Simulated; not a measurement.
**LaZn (CsCl type): zero-pressure volume and bulk modulus with RPBE**

One table from this session's results is given with a row withheld; the runs are named, their logs left out.

Program: an electronic-structure code. Level of theory: DFT RPBE, scalar-relativistic, plane waves, PAW. These are calculated values, not measurements.

1 further run of the same task is left out (it didn't finish).

**The structure to begin with**

Symmetry: Pm-3m, No. 221, cubic system. The conventional cell has a = 3.750 Å, b = 3.750 Å, c = 3.750 Å, α = 90.00°, β = 90.00°, γ = 90.00°. La (site symmetry m-3m) has 8 Zn at 3.25 Å as nearest neighbours. Around Zn (site symmetry m-3m) lie 8 La at 3.25 Å.

Structure file:

```xyz
2
Lattice="3.7500 0.0000 0.0000 0.0000 3.7500 0.0000 0.0000 0.0000 3.7500" Properties=species:S:1:pos:R:3 pbc="T T T"
La    0.0000    0.0000    0.0000
Zn    1.8750    1.8750    1.8750
```

An earlier run on this cell at PBE gave 0.65 GPa at 26.367 Å³/atom (8×8×8 mesh), a metal on this mesh.

Set-up of the first run:

Contents of input.yaml:

```yaml
crystal:
  lattice:
    - [3.7500005926, 0.0, 0.0]
    - [0.0, 3.7500005926, 0.0]
    - [0.0, 0.0, 3.7500005926]
  atoms:
    - { symbol: La, position: [0.0, 0.0, 0.0] }
    - { symbol: Zn, position: [0.5, 0.5, 0.5] }
basis:
  ecutwfc: 420
  ecutrho_ratio: 4
kpoints:
  mp_grid: { grid: [8, 8, 8] }
hamiltonian:
  xc: rpbe
scf:
  occupations: { method: gaussian, width: 0.05 }
output:
  forces: true
  stress: true
  eigenvalues: true
```

The run is started by

```sh
> dft run input.yaml --threads 4 --pin off --max-ram 6144MiB --backend cpu --events-out ev --progress --plain --runs-dir out
```

Steps of the session up to this table: At the given cell; Stepping to 26.798 Å³/atom; Stepping to 27.802 Å³/atom; Volume × 0.98 of the new zero; Volume × 1.02 of the new zero; Volume × 0.96 of the new zero; Volume × 1.04 of the new zero.

One of the session's tables, all rows but one given; the rest of the session is left out.

It belongs to the step «Energy and pressure against volume». 

| volume (Å³/atom) | energy (meV/atom) | pressure (GPa) |
| --- | --- | --- |
| 26.690 | 6.17 | 1.84 |
| 27.246 | 1.47 | 0.86 |
| 27.802 | 0.00 | -0.03 |
| 28.358 | ? | ? |
| 28.914 | 5.63 | -1.57 |

Estimate the missing values for volume (Å³/atom) = 28.358.

Worked estimate for «energy (meV/atom)». A straight line through the neighbours (27.802, 0.00) and (28.914, 5.63) gives 0.00 + (5.63 − 0.00) × (28.358 − 27.802) / (28.914 − 27.802) = 2.81; a parabola fitted to 3 rows on both sides gives 1.39.

As computed: energy (meV/atom): 1.47; pressure (GPa): -0.84. In «energy (meV/atom)» the line misses by +1.34 and the parabola by -0.08.

Wall time of the runs with 2 atoms in the input, where recorded: PBE single point, 0.53 s; RPBE single point (7 runs), 0.6 to 0.64 s each. They ran on 4 threads of Arm Neoverse V2. The times give a sense of scale, and aren't a controlled comparison. The hosts were shared, so the times are rough. The program was a development build.
